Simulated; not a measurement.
# KBiTe2 (element-swapped structure): how the settings move a single-point run

Aim: see which settings change the result for KBiTe2 (element-swapped structure), by how much, and at what cost.

Computed with an electronic-structure code (reference: DFT PBE, plane waves, PAW, scalar-relativistic, no spin polarisation, unless a step's input says otherwise).

1 further run of the same task is left out (set aside as unsound or not needed).

**1. The system as given**

It takes space group R-3m (No. 166, trigonal). Conventional cell: a = 4.389 Å, b = 4.389 Å, c = 23.700 Å, α = 90.00°, β = 90.00°, γ = 120.00°. Around Bi (site symmetry -3m) lie 6 Te at 3.05 Å. K (site symmetry -3m) is surrounded by 6 Te at 3.39 Å. Te (site symmetry 3m) has 3 Bi at 3.05 Å and 3 K at 3.39 Å as nearest neighbours.

Coordinates:

```cif
data_structure
_symmetry_space_group_name_H-M 'P 1'
_symmetry_Int_Tables_number 1
_cell_length_a 4.3886
_cell_length_b 4.3886
_cell_length_c 8.2963
_cell_angle_alpha 74.663
_cell_angle_beta 105.337
_cell_angle_gamma 120.000
_cell_volume 131.77
loop_
_atom_site_label
_atom_site_type_symbol
_atom_site_fract_x
_atom_site_fract_y
_atom_site_fract_z
_atom_site_occupancy
Bi1 Bi 0.50000 0.50000 0.50000 1
K1 K 0.00000 0.00000 0.00000 1
Te1 Te 0.23852 0.76148 0.71556 1
Te2 Te 0.76148 0.23852 0.28444 1
```

**2. Baseline**

Contents of input.yaml:

```yaml
crystal:
  lattice:
    - [4.388611, 0.0, 0.0]
    - [-2.194306, 3.800653, 0.0]
    - [-2.194306, 1.266881, 7.899895]
  atoms:
    - { symbol: Bi, position: [0.5, 0.5, 0.5] }
    - { symbol: K, position: [0.0, 0.0, 0.0] }
    - { symbol: Te, position: [0.23852, 0.76148, 0.71556] }
    - { symbol: Te, position: [0.76148, 0.23852, 0.28444] }
  symmetry: { tolerance: 0.0003 }
kpoints:
  mp_grid: { grid: [5, 5, 5], shift: [0, 0, 0] }
magnetization:
  spin_polarized: false
scf:
  occupations: { method: fermi_dirac }
hamiltonian:
  pseudopotentials: { kind: paw }
  xc: pbe
basis:
  ecutwfc: 420
output:
  forces: true
  stress: true
  eigenvalues: true
```

Launch:

```sh
$ dft run input.yaml --threads 1 --pin off --max-ram 2560MiB --backend cpu --events-out ev --progress --plain --runs-dir out
```

**3. Variant: lower_state_search light, xc revpbe**

Edit input.yaml of step 2 so:

```diff
@@ -17,5 +17,6 @@
   occupations: { method: fermi_dirac }
+  lower_state_search: light
 hamiltonian:
   pseudopotentials: { kind: paw }
-  xc: pbe
+  xc: revpbe
 basis:
```

**4. Variant: starting moments, spin_polarized true, scf.algorithm density_mixing, accuracy low**

Contents of input.yaml:

```yaml
crystal:
  lattice:
    - [4.388611, 0.0, 0.0]
    - [-2.194306, 3.800653, 0.0]
    - [-2.194306, 1.266881, 7.899895]
  atoms:
    - { symbol: Bi, position: [0.5, 0.5, 0.5], spin: 0.2 }
    - { symbol: K, position: [0.0, 0.0, 0.0], spin: 0.2 }
    - { symbol: Te, position: [0.23852, 0.76148, 0.71556], spin: 0.2 }
    - { symbol: Te, position: [0.76148, 0.23852, 0.28444], spin: 0.2 }
  symmetry: { tolerance: 0.0003 }
kpoints:
  mp_grid: { grid: [5, 5, 5], shift: [0, 0, 0] }
magnetization:
  spin_polarized: true
scf:
  occupations: { method: fermi_dirac }
  algorithm: density_mixing
hamiltonian:
  pseudopotentials: { kind: paw }
  xc: pbe
basis:
  ecutwfc: 420
output:
  forces: true
  stress: true
  eigenvalues: true
accuracy: low
```

**5. Changed: ecutrho_ratio 12**

Edit input.yaml of step 2 so:

```diff
@@ -22,2 +22,3 @@
   ecutwfc: 420
+  ecutrho_ratio: 12
 output:
```

**Question.** What will these runs give? Wanted: for each run, ending; energy change; pressure; gap; force.

**Answer**, as computed:

| run | ending | energy change | pressure (GPa) | gap (eV) | force (eV/Å) | cycles | time |
| --- | --- | --- | --- | --- | --- | --- | --- |
| reference | converged | 0 | 6.0 | 1.29 | 0.61 | 6 | 5.6 s |
| 1: lower_state_search light, xc revpbe | converged | not comparable | 7.2 | 1.33 | 0.61 | 6 | 5.7 s |
| 2: starting moments, spin_polarized true, scf.algorithm density_mixing, accuracy low | converged | 0.0 meV/atom | 6.0 | 1.29 | 0.61 | 12 | 17 s |
| 3: ecutrho_ratio 12 | converged | 0.0 meV/atom | 6.0 | 1.29 | 0.61 | 6 | 6.9 s |

Residual by cycle in the longest SCF loop of each run; runs are numbered as in the table. The quantity is the density residual dr2, in eV.

| cycle | reference | run 1 | run 2 | run 3 |
| --- | --- | --- | --- | --- |
| 1 | 0.00165 | 0.00208 | 9.04 | 0.00165 |
| 2 | 3.8e-4 | 4.9e-4 | 2.37 | 3.8e-4 |
| 3 | 4.0e-5 | 1.4e-4 | 0.0819 | 4.0e-5 |
| 4 | 4.6e-6 | 5.6e-6 | 0.0103 | 4.6e-6 |
| 5 | 2.6e-7 | 3.2e-7 | 0.00343 | 2.6e-7 |
| 6 | 7.2e-8 | 2.1e-8 | 3.6e-4 | 7.2e-8 |
| 7 | - | - | 1.8e-4 | - |
| 8 | - | - | 1.8e-5 | - |
| 9 | - | - | 5.0e-6 | - |
| 10 | - | - | 2.5e-7 | - |
| 11 | - | - | 8.3e-9 | - |
| 12 | - | - | 7.5e-10 | - |

What this shows: Of the converged runs whose energies compare with the reference's, none moves it noticeably. Of the variants the dearest is «starting moments, spin_polarized true, scf.algorithm density_mixing, accuracy low» (17 s), the cheapest «lower_state_search light, xc revpbe» (5.7 s), on a shared host. The gap of the reference lacks spin-orbit coupling, though the cell holds Te and Bi.

The reference is no final answer either: spin-orbit coupling, which can shrink the gap with elements this heavy, is left out; the structure is made up and not relaxed.

Run times: 4 timed runs behind this (inputs of 4 atoms) took 5.6 to 17 s of wall time each, on one thread of Arm Neoverse V1. The machines were shared with other jobs. The program was a development build.
